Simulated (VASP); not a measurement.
Set up this calculation in VASP 6.6.1, as the native input.

| Quantity | Value |
| --- | --- |
| Task | single point |
| Functional | PBE |
| Potentials or basis | VASP PAW PBE potentials, release 64 (Sr_sv, Te) |
| Cutoff | 520 eV |
| k mesh | 6 × 6 × 6 |
| Occupations | fermi-dirac, width 0.02 eV |
| Spin | no spin polarisation |
| Dipole correction | no |
| Further INCAR settings | ALGO = Fast; EDIFF = 1e-07; NBANDS = 15 |

The structure of SrTe lies in POSCAR:

```
SrTe
1.0
   -0.0201140917      3.7047177099      3.7047177099
    3.7047177099     -0.0201140917      3.7047177099
    3.7047177099      3.7047177099     -0.0201140917
Sr Te
1 1
Direct
   -0.0006941422     -0.0006941422     -0.0006941422
    0.2506941422      0.2506941422      0.2506941422
```

The cell was built by a generator and needn't be a form met in nature.

The cell isn't the ideal one: shear_111 strain -0.8%.

One way to write it, as run:

INCAR

```
PREC     = Accurate       # precision mode
ENCUT    = 520            # plane-wave cutoff, eV
EDIFF    = 1E-7           # SCF threshold, eV
ISMEAR   = -1             # smearing method
SIGMA    = 0.02           # smearing width, eV
LREAL    = False          # projectors in reciprocal space
LASPH    = True           # aspherical terms in the spheres
NELM     = 100            # most SCF steps
ALGO     = Fast           # electronic algorithm
ISIF     = 2              # what is computed and relaxed
LWAVE    = False          # write WAVECAR
LCHARG   = False          # write CHGCAR
GGA      = PE             # functional
NBANDS   = 15             # bands
```

KPOINTS

```
Automatic mesh
0
Gamma
  6 6 6
```

Potentials or basis: VASP PAW PBE potentials, release 64 (Sr_sv, Te).

The run is started by

```sh
$ cat potpaw_PBE.64/Sr_sv/POTCAR potpaw_PBE.64/Te/POTCAR > POTCAR
$ mpirun -np 1 vasp_std > vasp.out
```

It gave:

| Item | Value |
| --- | --- |
| Pressure | 0.4 GPa |
| Largest force | 0.007 eV/Å |
| Band gap on the k mesh | 2.77 eV, indirect (least direct gap 2.92 eV) |

Caveat: spin-orbit coupling is left out, which moves the levels of the heavy elements.

Wall time 64 s on 1 thread of Intel(R) Xeon(R) Platinum 8259CL CPU @ 2.50GHz (Skylake/Cascade Lake) (shared host), peak memory 0.26 GiB.
